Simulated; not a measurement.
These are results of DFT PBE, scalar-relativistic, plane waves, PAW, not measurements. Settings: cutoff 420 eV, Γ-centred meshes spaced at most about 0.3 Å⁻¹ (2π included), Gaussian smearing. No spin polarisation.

Temperature and zero-point effects are left out.

Two relaxed structures of Cd3SeS2:

A.

```cif
data_structure
_symmetry_space_group_name_H-M 'P3m1'
_symmetry_Int_Tables_number 156
_cell_length_a 4.2575
_cell_length_b 4.2575
_cell_length_c 20.8188
_cell_angle_alpha 90.000
_cell_angle_beta 90.000
_cell_angle_gamma 120.000
_cell_volume 326.81
loop_
_atom_site_label
_atom_site_type_symbol
_atom_site_symmetry_multiplicity
_atom_site_Wyckoff_symbol
_atom_site_fract_x
_atom_site_fract_y
_atom_site_fract_z
_atom_site_occupancy
Cd1 Cd 1 b 0.33333 0.66667 0.00167 1
Cd2 Cd 1 b 0.33333 0.66667 0.33942 1
Cd3 Cd 1 b 0.33333 0.66667 0.66344 1
Cd4 Cd 1 c 0.66667 0.33333 0.17762 1
Cd5 Cd 1 c 0.66667 0.33333 0.50142 1
Cd6 Cd 1 c 0.66667 0.33333 0.82547 1
Se1 Se 1 b 0.33333 0.66667 0.13034 1
Se2 Se 1 c 0.66667 0.33333 0.95451 1
S1 S 1 b 0.33333 0.66667 0.46303 1
S2 S 1 b 0.33333 0.66667 0.78708 1
S3 S 1 c 0.66667 0.33333 0.30095 1
S4 S 1 c 0.66667 0.33333 0.62504 1
```

B.

```cif
data_structure
_symmetry_space_group_name_H-M 'P3m1'
_symmetry_Int_Tables_number 156
_cell_length_a 4.2523
_cell_length_b 4.2523
_cell_length_c 10.4285
_cell_angle_alpha 90.000
_cell_angle_beta 90.000
_cell_angle_gamma 120.000
_cell_volume 163.30
loop_
_atom_site_label
_atom_site_type_symbol
_atom_site_symmetry_multiplicity
_atom_site_Wyckoff_symbol
_atom_site_fract_x
_atom_site_fract_y
_atom_site_fract_z
_atom_site_occupancy
Cd1 Cd 1 a 0.00000 0.00000 0.99097 1
Cd2 Cd 1 b 0.33333 0.66667 0.66659 1
Cd3 Cd 1 c 0.66667 0.33333 0.34292 1
Se1 Se 1 a 0.00000 0.00000 0.24786 1
S1 S 1 b 0.33333 0.66667 0.91300 1
S2 S 1 c 0.66667 0.33333 0.58866 1
```

Task: Which would you expect to be lower, and how large is the difference?

Result: They are level within the accuracy (1 meV/atom apart, with A the lower in these runs). A has Se and S ordered on wurtzite sites, space group P3m1 (No. 156), 27.2 Å³/atom and a gap of 0.65 eV on its mesh; B has Se and S ordered on zinc blende sites, space group P3m1 (No. 156), 27.2 Å³/atom and a gap of 0.66 eV. Counting S or Se atoms around Cd (for each partner element, those within 1.25 times its shortest distance or 1.15 times the sum of covalent radii, where it is the nearest in units of that sum or under 1.3), A and B both have Cd 4. Both come from invented guesses. Shaken at random and relaxed again, A came back. The lowest form computed isn't among them: it has Se and S ordered on wurtzite sites, space group Cmc2_1 (No. 36), 27.2 Å³/atom and lies 5 meV/atom below the best shown. Checks on B: no imaginary mode on a 2×2×1 q mesh.

Kohn–Sham gaps at this level usually fall short of measured ones. Cells without such a test can be saddle points. Some candidate types were left out of the draw beforehand, so a known form may be missing.
